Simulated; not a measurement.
# Is this Cr3Rh structure a true minimum?

Method: DFT PBE, scalar-relativistic, plane waves, PAW. Plane waves to 420 eV, a k mesh through Γ of 12×12×12 on the computed 4-atom cell and Gaussian smearing (0.10 eV); no spin polarisation.

The cell below (4 atoms, Pm-3m (No. 221)) is relaxed within its symmetry. It is a trial structure, and others of Cr3Rh can lie lower.

```
Cr Rh
1.0
     3.67295    0.00000    0.00000
     0.00000    3.67295    0.00000
     0.00000    0.00000    3.67295
Cr Rh
3 1
Direct
  0.00000 0.50000 0.50000
  0.50000 0.00000 0.50000
  0.50000 0.50000 0.00000
  0.00000 0.00000 0.00000
```

For the test a repeat of it with 8 atoms was strained at random by about 1.5 %, the atoms were moved at random (σ = 0.10 Å), and all was relaxed without symmetry on a coarse k mesh with 0.1 eV smearing.

For metals, differences of a few meV/atom aren't resolved.

(1) What happens?

Results:

(1) It returns to Pm-3m (No. 221), within 1 meV/atom of the start's energy. So it is a local minimum, stable against the distortions that fit this cell and this draw; softer or longer ones aren't excluded.

Cost: 3 runs of about 7.9 core-minutes in all, on Arm Neoverse V2 (shared hosts).